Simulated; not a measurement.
CaFI (Janus 2H monolayer) was relaxed with 5 functionals in a plane-wave code, cell and atoms free, the symmetry of the start kept (meshes: PBE 12×12×1, r2SCAN 12×12×1, PBEsol 12×12×1, LDA 12×12×1, HSE06 6×6×1). The calculation is spin-unpolarised, and the structure need not be a phase that has been made.

The LDA result:
```
Ca F I
1.0
     3.76369    0.00000    0.00000
    -1.88185    3.25945    0.00000
     0.00000    0.00000   30.51679
Ca F I
1 1 1
Direct
  0.33333 0.66667 0.30777
  0.66667 0.33333 0.33836
  0.66667 0.33333 0.23864
```
The sheet repeats along a and b alone.

The sheet's in-plane cell has a = 3.764 Å, b = 3.764 Å (γ = 120.0°), and its outermost atoms lie 3.04 Å apart along the normal. Around Ca lie 3 F at 2.37 Å and 3 I at 3.03 Å; around F lie 3 Ca at 2.37 Å and 1 I at 3.04 Å; around I lie 3 Ca at 3.03 Å and 1 F at 3.04 Å.

Question: How does the cell change with PBEsol?

Answer: a = 3.830 Å; the area differs by +3.5 % from LDA's. Ca has 3 F at 2.41 Å and 3 I at 3.07 Å; F has 3 Ca at 2.41 Å and 1 I at 3.08 Å; I has 3 Ca at 3.07 Å and 1 F at 3.08 Å.

Question: How does the cell change with HSE06?

Answer: a = 3.885 Å; the area differs by +6.5 % from LDA's. Ca is surrounded by 3 F at 2.45 Å and 3 I at 3.09 Å; F is surrounded by 3 Ca at 2.45 Å and 1 I at 3.10 Å; I is surrounded by 3 Ca at 3.09 Å and 1 F at 3.10 Å.

Question: Held at the r2SCAN cell, what mean stress do LDA and PBE find, and does its sign point to their own minimum?

Answer: Yes. LDA -2.02 N/m, and its relaxed area is -6.1 % from r2SCAN's; PBE +0.29 N/m, and its relaxed area is +0.8 % from r2SCAN's. Compression counts positive, so a positive stress asks for a larger cell.

Wall-clock times with 3 atoms in the input: LDA single point, 6.5 s; PBE band structure, 8.7 s; PBEsol relaxation, 26 s; LDA relaxation, 35 s; r2SCAN relaxation, 56 s; PBE relaxation, 64 s; HSE06 relaxation, 7.5 min. They ran on 4 threads of Arm Neoverse V2. Launch command: `dft run input.yaml --threads 4 --pin off --max-ram 5529MiB --backend cpu --events-out ev --progress --plain --runs-dir out`. Each time covers all that its run computed. The hosts were shared, and the program was a development build.
